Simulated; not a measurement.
A single-point run of the program (plane waves, PAW) on BAs in the NiAs structure, with the lines that name the functional removed. The cell was relaxed beforehand with r2SCAN.

```xyz
4
Lattice="3.2550 0.0000 0.0000 -1.6275 2.8189 0.0000 0.0000 0.0000 5.4210" Properties=species:S:1:pos:R:3 pbc="T T T"
B     0.0000    0.0000    0.0000
B     0.0000    0.0000    2.7105
As    0.0000    1.8793    1.3553
As    1.6275    0.9396    4.0658
```

```
scf.n_extra_bands = 5 over 18 filled bands (N_el = 36.0): the run solves 23 bands
Pseudopotential: B, paw, valence charge 3, recommended cutoff 420 eV
Pseudopotential: As, paw, valence charge 15, recommended cutoff 420 eV
Crystal: 4 atoms, lattice volume = 49.741 Å³
Basis set: ecut = 420 eV, 991 PW (Γ)
Symmetry: 24 space group operations
Space group: P63/mmc (ITA 194)
k-points: 21 of 144
hybrid outer 1: dexx = +7.653e-3 eV, tail = 8.30e-5 eV
hybrid outer 2: dexx = +1.355e-6 eV, tail = 4.09e-8 eV, Δε = 5.09e-3 eV
hybrid SCF converged: 2 outer / 8 inner (+7 warm-up)
Free energy (F): -10022.384154 eV
Internal energy: -10022.383011 eV  (E = F + TS)
E sigma→0 (E₀):  -10022.383582 eV
Entropy (-TS):   -0.001143 eV (-0.286 meV/atom)
Fermi energy:    12.726647 eV
--- Per-component energies (eV) ---
  E_band       = -456.435585
  E_kinetic    = 291.449841
  E_local      = -3055.559437
  E_nonlocal   = -1316.007336
  E_hartree    = 1745.295887
  E_xc         = -179.713304
  E_vxc        = -188.111069
  E_exx        = -131.746539
  E_paw        = -3736.715896
  E_vpaw       = 584.696748
  E_ewald      = -3637.840640
  E_core_change = -1.545601
  E_smearing   = -0.001143
--- Stress (GPa, compression-positive) ---
       -3.313018       0.000000       0.000000
        0.000000      -3.313018       0.000000
        0.000000       0.000000       0.096316
  P = ⅓ Tr σ = -2.1766 GPa (-21.766 kbar)
--- Band table (eV; the first three rows and the last of 21) ---
  k-point 0: bands = […, 1.5150, 11.7524, 11.7524, 12.8412, 14.2229, 14.2229, 15.5106, 15.7813, 15.7813, 16.8834, …]
  k-point 1: bands = […, 3.3922, 10.3650, 12.0117, 12.0117, 13.6808, 13.6808, 16.1700, 16.2003, 16.2003, 16.8266, …]
  k-point 2: bands = […, 6.6770, 6.6770, 12.7335, 12.7335, 12.7335, 12.7335, 16.6061, 16.6061, 17.1984, 17.1984, …]
  k-point 20: bands = […, 3.0213, 3.0213, 4.9784, 4.9784, 12.5977, 12.5977, 13.2348, 13.2348, 15.2426, 15.2426, …]
```

**Question.** Which functional gave these numbers?
A. HSE06
B. Hartree-Fock
C. r2SCANh
D. r2SCAN0

**Answer.** A. HSE06. The exchange loop and the term E_exx show exact exchange. With HSE06 the bands overlap by 6.43 eV (counted from 1, band 18 peaks at Γ–M (0.67 of the way from Γ) and band 19 bottoms out at K): no gap. (Only one starting filling was tried, which a hybrid may keep.) Among hybrids the size of the gap and of E_exx follows the share and range of exact exchange. The stress of a hybrid is loosely converged here. Within one family of functionals the choice rests on the size of the gap and stress, not on a line of the log.

Run as `dft run input.yaml --threads 2 --pin off --max-ram 2211MiB --backend cpu --events-out ev --progress --plain --runs-dir out`. Wall time 24 s on 2 threads of Arm Neoverse V1 (shared host), load about 0.7 per core; peak host memory 1.2 GiB.

Values at 0 K without nuclear motion; spin polarisation is off, and the phase may be a hypothetical one.

Spin-orbit coupling is left out.

Where bands overlap the cell is a metal at that level, and these k meshes limit energies, forces and stress.

The meshes of the hybrids are coarse, so their gaps aren't converged to the digits shown.
